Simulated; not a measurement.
Set up this calculation, as the native input.

```yaml
Task: relaxation of cell and atoms
Functional: HSE03
Potentials_or_basis: built-in PAW
Cutoff: "420 eV (not typed: the program's choice for these potentials)"
k_mesh: 5 × 5 × 5
Occupations: fermi-dirac, width 0.05 eV
Spin: no spin polarisation
```

GaF:

```
Ga F
1.0
     0.00000    2.57696    2.57696
     2.57696    0.00000    2.57696
     2.57696    2.57696    0.00000
Ga F
1 1
Direct
  0.25000 0.25000 0.25000
  0.00000 0.00000 0.00000
```

The cell was built by a generator and needn't be a form met in nature.

One way to write it, as run:

input

```
crystal:
  lattice:
    - [0.0, 2.57696028, 2.57696028]
    - [2.57696028, 0.0, 2.57696028]
    - [2.57696028, 2.57696028, 0.0]
  atoms:
    - { symbol: Ga, position: [0.25, 0.25, 0.25] }
    - { symbol: F, position: [0.0, 0.0, 0.0] }
hamiltonian:
  xc: { exchange: pbe, correlation: pbe, exx: { coeff: 0.25, omega: 0.3 } }
  pseudopotentials: { kind: paw }
kpoints:
  mp_grid: { grid: [5, 5, 5] }
scf:
  occupations: { method: fermi_dirac, width: 0.05 }
output:
  forces: true
  stress: true
  eigenvalues: true
relax:
  f_tol: 0.01
  max_steps: 40
  cell: { stress_tol: 0.05 }
```

Results of the run:

```json
{"Relaxed volume": "22.88 Å³/atom", "Relaxed cell": "a = 4.015 Å, b = 4.015 Å, c = 4.015 Å, α = 60.00°, β = 60.00°, γ = 60.00°", "Space group after relaxing (to 0.05 Å)": "F-43m (No. 216)", "Energy gained by relaxing": "198.7 meV/atom", "Ionic steps": "11", "Pressure after relaxing": "0.0 GPa", "Band gap on the k mesh": "3.33 eV, indirect (least direct gap 3.40 eV)"}
```

Caveat: the k mesh is coarse (spacing up to 0.42 Å⁻¹), so the values aren't converged, least of all with exact exchange; the volume moved by over 15 %; odd divisions of the mesh miss points on the zone boundary, where band edges often lie, so the gap on the mesh can be too wide; the plane-wave basis is chosen anew once the cell has moved, so the energies of steps on either side of that aren't comparable; the PAW data sets come from PBE, with cores solved anew for the run's functional, which leaves a small shift of forces and pressure.

It took 2.3 min on 1 × NVIDIA H100 80GB HBM3 with 2 threads of AMD EPYC 7R13 Processor (Zen 3), with other jobs on the host, peak memory 1.9 GiB.
